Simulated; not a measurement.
Level of theory: DFT PBE, scalar-relativistic, plane waves, PAW. All cells share a 420 eV cutoff and Γ-centred k meshes spaced about 0.3 Å⁻¹ or finer (0.25 for metals, 2π included). No spin polarisation in the final relaxations.

All energies are static (0 K, no zero-point motion). All come from trial cells, and lower structures may exist.

Question: These unrelaxed guesses for Rb₃Zn₂ are each relaxed within their symmetry. Order them by the energy at which they end, lowest first.
A.

```
CELL_PARAMETERS angstrom
5.48498 0.00000 0.00000
-2.74249 4.75013 0.00000
0.00000 0.00000 6.78914
ATOMIC_POSITIONS crystal
Rb 0.56510 0.00000 0.50000
Rb 0.00000 0.56510 0.50000
Rb 0.43490 0.43490 0.50000
Zn 0.00000 0.00000 0.00000
Zn 0.00000 0.00000 0.50000
```

B.

```
CELL_PARAMETERS angstrom
3.30975 1.91088 4.11937
-3.30975 1.91088 4.11937
0.00000 -3.82176 4.11937
ATOMIC_POSITIONS crystal
Rb 0.47187 0.99908 0.47187
Rb 0.47187 0.47187 0.99908
Rb 0.99908 0.47187 0.47187
Zn 0.99773 0.99773 0.99773
Zn 0.73511 0.73511 0.73511
```

C.

```
CELL_PARAMETERS angstrom
3.48722 2.01335 6.30014
-3.48722 2.01335 6.30014
0.00000 -4.02669 6.30014
ATOMIC_POSITIONS crystal
Rb 0.55670 0.94330 0.25000
Rb 0.94330 0.25000 0.55670
Rb 0.25000 0.55670 0.94330
Rb 0.05670 0.75000 0.44330
Rb 0.75000 0.44330 0.05670
Rb 0.44330 0.05670 0.75000
Zn 0.34851 0.34851 0.34851
Zn 0.84851 0.84851 0.84851
Zn 0.65149 0.65149 0.65149
Zn 0.15149 0.15149 0.15149
```

D.

```
CELL_PARAMETERS angstrom
-3.38997 3.38997 4.23576
3.38997 -3.38997 4.23576
3.38997 3.38997 -4.23576
ATOMIC_POSITIONS crystal
Rb 0.75000 0.25000 0.50000
Rb 0.25000 0.75000 0.50000
Rb 0.00000 0.00000 0.00000
Zn 0.67351 0.67351 0.00000
Zn 0.32649 0.32649 0.00000
```

Answer: C (ends in R-3c, 0 meV/atom), D (ends in I4/mmm, 27 meV/atom), B (ends in R-3m, 40 meV/atom), A (ends in P6/mmm, 68 meV/atom). Even the lowest end lies +0.15 eV/atom against the elements.

The k mesh leaves some 4 meV/atom of noise in the energy of each metallic cell. With atoms moved at random, R-3c and R-3m came back. Without a clear test, and held by symmetry: I4/mmm and P6/mmm. Some structure types and database cells were kept out of the candidates from the start, so a known form may be missing.

Cost: 8 of the runs behind this (PBE cell relaxation; inputs of 5 to 10 atoms) took 33 s to 9 min of wall time each (median 74 s), on one thread of Arm Neoverse V1. Launch command: `dft run input.yaml --threads 1 --pin off --max-ram 2560MiB --backend cpu --events-out ev --progress --plain --runs-dir out`. The hosts were shared, and the program was a development build.
